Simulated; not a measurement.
The base level is DFT PBE, scalar-relativistic, plane waves, PAW. All cells share a 420 eV cutoff and Γ-centred k meshes spaced about 0.3 Å⁻¹ or finer (0.25 for metals, 2π included). No spin polarisation.

Structures of Si4S, relaxed with PBE:

A.

```cif
data_structure
_symmetry_space_group_name_H-M 'Cm'
_symmetry_Int_Tables_number 8
_cell_length_a 6.7201
_cell_length_b 3.9056
_cell_length_c 8.2267
_cell_angle_alpha 90.000
_cell_angle_beta 105.711
_cell_angle_gamma 90.000
_cell_volume 207.85
loop_
_atom_site_label
_atom_site_type_symbol
_atom_site_symmetry_multiplicity
_atom_site_Wyckoff_symbol
_atom_site_fract_x
_atom_site_fract_y
_atom_site_fract_z
_atom_site_occupancy
Si1 Si 2 a 0.79339 0.50000 0.48510 1
Si2 Si 2 a 0.62141 0.50000 0.98011 1
Si3 Si 2 a 0.25526 0.50000 0.88300 1
Si4 Si 2 a 0.16121 0.50000 0.58327 1
S1 S 2 a 0.57873 0.50000 0.23152 1
```

B.

```cif
data_structure
_symmetry_space_group_name_H-M 'R-3m:H'
_symmetry_Int_Tables_number 166
_cell_length_a 3.9066
_cell_length_b 3.9066
_cell_length_c 24.3873
_cell_angle_alpha 90.000
_cell_angle_beta 90.000
_cell_angle_gamma 120.000
_cell_volume 322.33
loop_
_atom_site_label
_atom_site_type_symbol
_atom_site_symmetry_multiplicity
_atom_site_Wyckoff_symbol
_atom_site_fract_x
_atom_site_fract_y
_atom_site_fract_z
_atom_site_occupancy
Si1 Si 6 c 0.00000 0.00000 0.91282 1
Si2 Si 6 c 0.66667 0.33333 0.78475 1
S1 S 3 a 0.00000 0.00000 0.00000 1
```

C.

```cif
data_structure
_symmetry_space_group_name_H-M 'Pmma'
_symmetry_Int_Tables_number 51
_cell_length_a 3.6386
_cell_length_b 3.9088
_cell_length_c 16.1610
_cell_angle_alpha 90.000
_cell_angle_beta 90.000
_cell_angle_gamma 90.000
_cell_volume 229.85
loop_
_atom_site_label
_atom_site_type_symbol
_atom_site_symmetry_multiplicity
_atom_site_Wyckoff_symbol
_atom_site_fract_x
_atom_site_fract_y
_atom_site_fract_z
_atom_site_occupancy
Si1 Si 2 e 0.75000 0.00000 0.29882 1
Si2 Si 2 f 0.75000 0.50000 0.21674 1
Si3 Si 2 f 0.75000 0.50000 0.87256 1
Si4 Si 2 e 0.75000 0.00000 0.95545 1
S1 S 2 e 0.25000 0.00000 0.37905 1
```

With PBE the energies per atom relative to A are: B +102 meV, C −57 meV.

Task: Does r2SCAN, as single points on these cells at 500 eV, keep the order?

Result: The order stays C < A < B.

```json
{"cell": "A", "group": "Cm", "coarse PBE screen (meV/atom, to 10)": "0", "PBE, fine mesh (meV/atom)": "0", "r2SCAN at the PBE cell (meV/atom)": "0", "r2SCAN pressure (GPa)": "-1.4", "gap PBE (eV)": "0.53", "gap r2SCAN (eV)": "0.76"}
{"cell": "B", "group": "R-3m", "coarse PBE screen (meV/atom, to 10)": "110", "PBE, fine mesh (meV/atom)": "102", "r2SCAN at the PBE cell (meV/atom)": "99", "r2SCAN pressure (GPa)": "-1.6", "gap PBE (eV)": "0.00", "gap r2SCAN (eV)": "0.00"}
{"cell": "C", "group": "Pmma", "coarse PBE screen (meV/atom, to 10)": "-40", "PBE, fine mesh (meV/atom)": "-57", "r2SCAN at the PBE cell (meV/atom)": "-56", "r2SCAN pressure (GPa)": "-1.3", "gap PBE (eV)": "0.26", "gap r2SCAN (eV)": "0.45"}
```

Energies count from A, gaps are read on the mesh, and pressure is positive in compression.

Weakly bound directions are ill-defined at this level, which has no dispersion term (Pmma), and this can change margins and order among such cells. Kohn–Sham gaps at this level usually fall short of measured ones. The zero gap of R-3m may come from the functional, which often closes small gaps, or the cell may be a true semimetal. Small gaps are read on the mesh alone, and bands can cross between its points. With atoms moved at random, A ended within 5 meV/atom of its own energy, in a cell of lower symmetry. With atoms moved at random, C came back. B had no clear such test and can be a saddle point.

Wall times, where recorded: r2SCAN single point (3 runs, 5 to 10 atoms), 38 s to 1.8 min each on one thread; PBE cell relaxation (3 runs, 5 to 10 atoms), 75 s to 6.6 min each on one thread; PBE phonon run, 36 min on 3 threads. They ran on Intel Xeon at 2.7 GHz. Launch command of the longest: `dft run input.yaml --threads 3 --pin off --max-ram 7680MiB --backend cpu --events-out ev --progress --plain --runs-dir out`. The times give a sense of scale, and aren't a controlled comparison. The hosts were shared, and the program was a development build.
